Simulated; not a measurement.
# EuN (rocksalt): zero-pressure volume and bulk modulus with revPBE + D3(BJ)

An exercise on one series of results from a longer session: the logs are not shown, and one member is left open.

Method: DFT revPBE + D3(BJ) with U = 6 eV on Eu 4f, scalar-relativistic, plane waves, PAW.

2 further runs of the same task are left out: 1 that didn't finish, 1 set aside as unsound or not needed.

## Starting point

Symmetry: Fm-3m, No. 225, cubic system. The conventional cell has a = 5.014 Å, b = 5.014 Å, c = 5.014 Å, α = 90.00°, β = 90.00°, γ = 90.00°. Eu (site symmetry m-3m) is surrounded by 6 N at 2.51 Å. N (site symmetry m-3m) has 6 Eu at 2.51 Å as nearest neighbours.

As a file:

```
Eu N
1.0
     0.00000    2.50700    2.50700
     2.50700    0.00000    2.50700
     2.50700    2.50700    0.00000
Eu N
1 1
Direct
  0.50000 0.50000 0.50000
  0.00000 0.00000 0.00000
```

An earlier run on this cell at PBE+U (U_eff = 6 eV on Eu 4f) gave 1.49 GPa at 15.757 Å³/atom (8×8×8 mesh), a metal on this mesh, moments in the atoms' spheres Eu 5.96; N -0.18 μB.

The first run:

Input file input.yaml:

```yaml
crystal:
  lattice:
    - [0.0, 2.5069990537, 2.5069990537]
    - [2.5069990537, 0.0, 2.5069990537]
    - [2.5069990537, 2.5069990537, 0.0]
  atoms:
    - { symbol: Eu, position: [0.5, 0.5, 0.5], spin: 6.55 }
    - { symbol: "N", position: [0.0, 0.0, 0.0] }
basis:
  ecutwfc: 420
  ecutrho_ratio: 4
kpoints:
  mp_grid: { grid: [8, 8, 8] }
hamiltonian:
  xc: revpbe
  dispersion: d3bj
  hubbard: { sites: [{ species: Eu, l: f, u_eff: 6.0 }] }
scf:
  occupations: { method: gaussian, width: 0.05 }
  lower_state_search: "off"
output:
  forces: true
  stress: true
  eigenvalues: true
  populations: true
  hubbard: { sites: [{ species: Eu, l: f }] }
magnetization:
  spin_polarized: true
checkpoint:
  read: start.run
  write: ck
  compress: false
  write_wavefunctions: false
  write_every: 100000
```

start.run holds the state of a PBE+U run on this cell.

Started as:

```console
> dft run input.yaml --threads 4 --pin off --max-ram 6144MiB --backend cpu --events-out ev --progress --plain --runs-dir out
```

Among the steps run: At the given cell; Stepping to 15.516 Å³/atom; Volume × 0.98 of the new zero; Volume × 1.02 of the new zero; Volume × 0.96 of the new zero; Volume × 1.04 of the new zero.

One table of the session follows, with a row left open; its other results are not shown here.

It belongs to the step «Energy and pressure against volume». 

```
volume (Å³/atom)  energy (meV/atom)  pressure (GPa)
          14.896              11.99            6.53
          15.206               2.80            3.03
          15.516               0.00           -0.10
          15.827                  ?               ?
          16.137              10.97           -5.35
```

Q: Estimate the row for volume (Å³/atom) = 15.827 from the others.

Worked estimate for «energy (meV/atom)». A straight line through the neighbours (15.516, 0.00) and (16.137, 10.97) gives 0.00 + (10.97 − 0.00) × (15.827 − 15.516) / (16.137 − 15.516) = 5.49; a parabola fitted to 3 rows on both sides gives 2.73.

The run gave: energy (meV/atom): 2.94; pressure (GPa): -2.88. In «energy (meV/atom)» the line misses by +2.55 and the parabola by -0.21.

Limits of these values: Warnings in the runs' records: filled band counts differ across k points, symmetry narrowed by occupation matrices.

Time and hardware: 7 of the runs behind this (inputs of 2 atoms) needed 3.5 to 4.8 s of wall time each (median 4.6 s), on 4 threads of Arm Neoverse N1. For example: PBE+U single point, 3.5 s. The hosts were shared, and the program was a development build.
